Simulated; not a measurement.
Theory: DFT PBE, scalar-relativistic, plane waves, PAW. Several structures of IrRu5 were relaxed, and the powder pattern of one of them was computed from 10° to 70° in 2θ (λ = 1.5406 Å; lines under 1 % are left out).

Cu Kα1 powder pattern (kinematic, no thermal factors).
```
2θ (°)  relative intensity
 13.67                   5
 20.57                   2
 27.54                   2
 34.62                   1
 38.09                  26
 38.74                   3
 40.65                   3
 41.84                  25
 43.67                 100
 47.64                   1
 52.41                   1
 57.85                  15
 63.89                   1
 68.82                  17
```

**Question.** Which structure gives it?
A.

```
Ru Ir
1.0
     2.69859    0.00000    0.00000
     0.00000    3.82201    0.00000
     0.00000    0.00000    8.10199
Ru Ir
5 1
Cartesian
  1.3493 1.9110 1.3718
  0.0000 0.0000 2.7128
  1.3493 1.9110 4.0510
  0.0000 0.0000 5.3892
  1.3493 1.9110 6.7302
  0.0000 0.0000 0.0000
```

B.

```
Ru Ir
1.0
     2.72614    0.00000    0.00000
    -1.36307    2.36091    0.00000
     0.00000    0.00000   12.94399
Ru Ir
5 1
Direct
  0.33333 0.66667 0.83003
  0.33333 0.66667 0.16997
  0.33333 0.66667 0.50000
  0.66667 0.33333 0.33383
  0.66667 0.33333 0.66617
  0.66667 0.33333 0.00000
```

C.

```
Ru Ir
1.0
     2.69843    0.00000    0.00000
     0.00000    2.69843    0.00000
     0.00000    0.00000   11.47929
Ru Ir
5 1
Cartesian
  0.0000 0.0000 9.5697
  1.3492 1.3492 0.0000
  0.0000 0.0000 1.9096
  1.3492 1.3492 3.8020
  1.3492 1.3492 7.6772
  0.0000 0.0000 5.7396
```

**Answer.** B. Its strongest line, at 2θ = 43.67°, has d = λ/(2 sin θ) = 2.071 Å and is the (1 0 3) reflection of the conventional P-6m2 cell with a = 2.726 Å, c = 12.944 Å. The others have their strongest lines at 40.9° (A); 40.9° (C).

The cells needn't be stable.
